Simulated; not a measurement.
Computed with an electronic-structure code, DFT PBE, scalar-relativistic, plane waves, PAW. All cells share a 420 eV cutoff and Γ-centred k meshes spaced at most about 0.3 Å⁻¹ (about 0.25 or finer for metals, 2π included). No spin polarisation.

These are static total energies at zero pressure.

Two forms of Tl2SiI2 were relaxed alike.

A.

```
Tl Si I
1.0
     2.21550  -10.23429    0.00000
     2.21550   10.23429    0.00000
     0.00000    0.00000    4.40822
Tl Si I
2 1 2
Direct
  0.41923 0.58077 0.50000
  0.58077 0.41923 0.50000
  0.00000 0.00000 0.00000
  0.14825 0.85175 0.00000
  0.85175 0.14825 0.00000
```

B.

```
Tl Si I
1.0
     5.46696    0.00000    0.00000
     0.00000    5.46696    0.00000
     0.00000    0.00000    8.94667
Tl Si I
2 1 2
Cartesian
  2.7335 0.0000 0.0000
  0.0000 2.7335 0.0000
  0.0000 0.0000 0.0000
  2.7335 2.7335 2.0875
  2.7335 2.7335 6.8592
```

Question: Which would you expect to be lower, and how large is the difference?

Answer: A is lower, by 64 meV/atom. A has space group Cmmm (No. 65), 40.0 Å³/atom and no gap on its mesh; B has space group P4/mmm (No. 123), 53.5 Å³/atom and no gap. The shortest distance is 3.03 Å (Si–I) in A and 2.73 Å (Tl–Si) in B. Even the lower one lies +0.04 eV/atom against the reference forms of the elements (uncorrected), so neither is stable at this level. In A, Tl has 1 Tl at 3.31 Å, 4 I at 3.42 Å and 4 Si at 3.54 Å; Si has 2 I at 3.03 Å and 8 Tl at 3.54 Å; I is surrounded by 1 Si at 3.03 Å and 4 Tl at 3.42 Å. In B, Tl is surrounded by 2 Si at 2.73 Å and 4 I at 3.44 Å; around Si lie 4 Tl at 2.73 Å; I has 4 Tl at 3.44 Å. Both come from invented guesses.

Weakly bound directions are ill-defined at this level, which has no dispersion term (Cmmm, P4/mmm), and this can change margins and order among such cells. Spin–orbit coupling, which can matter for I and Tl, is left out. The zero gap of Cmmm, P4/mmm may come from the functional, which often closes small gaps. Cells relaxed within their symmetry can be saddle points.
